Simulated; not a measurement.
Method: DFT PBE, scalar-relativistic, plane waves, PAW. All cells share a 420 eV cutoff and Γ-centred k meshes spaced at most about 0.3 Å⁻¹ (about 0.25 or finer for metals, 2π included). No spin polarisation.

All energies are static (0 K, no zero-point motion).

Two relaxed structures of ZrSiRu₄:

A.

```cif
data_structure
_symmetry_space_group_name_H-M 'P4/mmm'
_symmetry_Int_Tables_number 123
_cell_length_a 3.9809
_cell_length_b 3.9809
_cell_length_c 6.4415
_cell_angle_alpha 90.000
_cell_angle_beta 90.000
_cell_angle_gamma 90.000
_cell_volume 102.08
loop_
_atom_site_label
_atom_site_type_symbol
_atom_site_symmetry_multiplicity
_atom_site_Wyckoff_symbol
_atom_site_fract_x
_atom_site_fract_y
_atom_site_fract_z
_atom_site_occupancy
Zr1 Zr 1 a 0.00000 0.00000 0.00000 1
Si1 Si 1 d 0.50000 0.50000 0.50000 1
Ru1 Ru 4 i 0.50000 0.00000 0.71217 1
```

B.

```cif
data_structure
_symmetry_space_group_name_H-M 'P6/mmm'
_symmetry_Int_Tables_number 191
_cell_length_a 4.3353
_cell_length_b 4.3353
_cell_length_c 5.6504
_cell_angle_alpha 90.000
_cell_angle_beta 90.000
_cell_angle_gamma 120.000
_cell_volume 91.97
loop_
_atom_site_label
_atom_site_type_symbol
_atom_site_symmetry_multiplicity
_atom_site_Wyckoff_symbol
_atom_site_fract_x
_atom_site_fract_y
_atom_site_fract_z
_atom_site_occupancy
Zr1 Zr 1 b 0.00000 0.00000 0.50000 1
Si1 Si 1 a 0.00000 0.00000 0.00000 1
Ru1 Ru 4 h 0.33333 0.66667 0.77959 1
```

Task: Which is lower in energy, and by how much?

Result: B is lower, by 0.38 eV/atom. A has space group P4/mmm (No. 123), 17.0 Å³/atom and no gap on its mesh; B has space group P6/mmm (No. 191), 15.3 Å³/atom and no gap. Counting Ru or Zr atoms around Si (for each partner element, those within 1.25 times its shortest distance or 1.15 times the sum of covalent radii, where it is the nearest in units of that sum or under 1.3), A has Si 8 and B has Si 14. The denser one is the lower, and pressure would at first widen the difference. Both come from invented guesses.

Cells relaxed within their symmetry can be saddle points.
